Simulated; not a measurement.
# What a trial cell of TeW₃ relaxes into

The calculation used DFT PBE, scalar-relativistic, plane waves, PAW. Cutoff 420 eV, Γ-centred k mesh, Gaussian smearing, no spin polarisation in the final step.

The start puts TeW₃ on the Ni3Sn (D0_19) structure type (P6_3/mmc, No. 194), with Te in place of Sn, W in place of Ni, at a guessed volume.

```xyz
8
Lattice="6.1816 0.0000 0.0000 -3.0908 5.3534 0.0000 0.0000 0.0000 4.9617" Properties=species:S:1:pos:R:3 pbc="T T T"
Te    0.0000    3.5690    1.2404
Te    3.0908    1.7845    3.7213
W     3.0908    3.5654    1.2404
W    -1.5423    4.4594    3.7213
W     1.5485    0.8940    1.2404
W     0.0000    1.7881    3.7213
W     4.6331    0.8940    1.2404
W     1.5423    4.4594    3.7213
```

Cell and atoms relax at zero pressure; the relaxation can't lower the symmetry of the start. After a coarse first stage the cell is made exact in the group found at 0.06 Å.

Formation energies are uncorrected and refer to the elements' standard structures at the same level.

Describe the relaxed structure.

It keeps P6_3/mmc (No. 194). The result has the Ni3Sn (D0_19) structure. Conventional cell: a = 6.165 Å, c = 4.534 Å. Around Te lie 12 W at 3.03–3.09 Å; W has 6 W at 2.69–2.75 Å and 4 Te at 3.03–3.09 Å.

```cif
data_structure
_symmetry_space_group_name_H-M 'P6_3/mmc'
_symmetry_Int_Tables_number 194
_cell_length_a 6.1646
_cell_length_b 6.1646
_cell_length_c 4.5339
_cell_angle_alpha 90.000
_cell_angle_beta 90.000
_cell_angle_gamma 120.000
_cell_volume 149.21
loop_
_atom_site_label
_atom_site_type_symbol
_atom_site_symmetry_multiplicity
_atom_site_Wyckoff_symbol
_atom_site_fract_x
_atom_site_fract_y
_atom_site_fract_z
_atom_site_occupancy
Te1 Te 2 c 0.33333 0.66667 0.25000 1
W1 W 6 h 0.85445 0.70889 0.25000 1
```

What are its volume, energy, density and gap?

The volume per atom is 18.65 Å³. The density is 15.12 g/cm³ and the energy over the elements is 0.89 eV/atom. The gap on the 6×6×8 mesh is 0 eV (a metal).

The final run used a 6×6×8 mesh on its 8-atom cell and 0.10 eV smearing. The k mesh leaves about 4 meV/atom of noise in metals. Spin–orbit coupling is left out. A structure relaxed within its symmetry needn't be a true minimum.

Cost: 3 runs of about 4.8 core-minutes in all, on Intel Xeon Platinum 8259CL (Skylake/Cascade Lake) (shared hosts).